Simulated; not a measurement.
A plane-wave DFT run (scalar-relativistic PAW potentials unless the input names others): input and command.

```yaml
crystal:
  lattice:
    - [3.6808272345, 0.0, 0.0]
    - [-1.8404136173, 3.187689892, 0.0]
    - [0.0, 0.0, 32.0]
  atoms:
    - { symbol: Sn, position: [0.0, 0.0, 0.5063670243] }
    - { symbol: O, position: [0.3333333333, 0.6666666667, 0.5323779043] }
    - { symbol: S, position: [0.6666666667, 0.3333333333, 0.4612550714] }
  periodic: [true, true, false]
basis:
  ecutwfc: 420
kpoints:
  mp_grid: { grid: [9, 9, 1] }
hamiltonian:
  xc: pbe
  dispersion: d3bj
scf:
  max_iter: 60
output:
  forces: true
  eigenvalues: true
  stress: true
```

```bash
dft run input.yaml --threads 1 --pin off --max-ram 3072MiB --backend cpu --events-out ev --progress --plain --runs-dir out
```

What will the program do with this input?

The program refuses it, because of no occupation method (scf.occupations: {"method": "gaussian", "width": 0.02} → not typed). With the sound run's settings it is accepted.

Abridged log:
```
Error: YAML parse error: `scf.occupations.method` is required: fixed only where the cell keeps a band gap throughout the run, explicit beside scf.occupations.values (under evaluate: without them), else a smearing such as fermi_dirac (scf.occupations.width is optional; its entry in the input reference gives the default)
```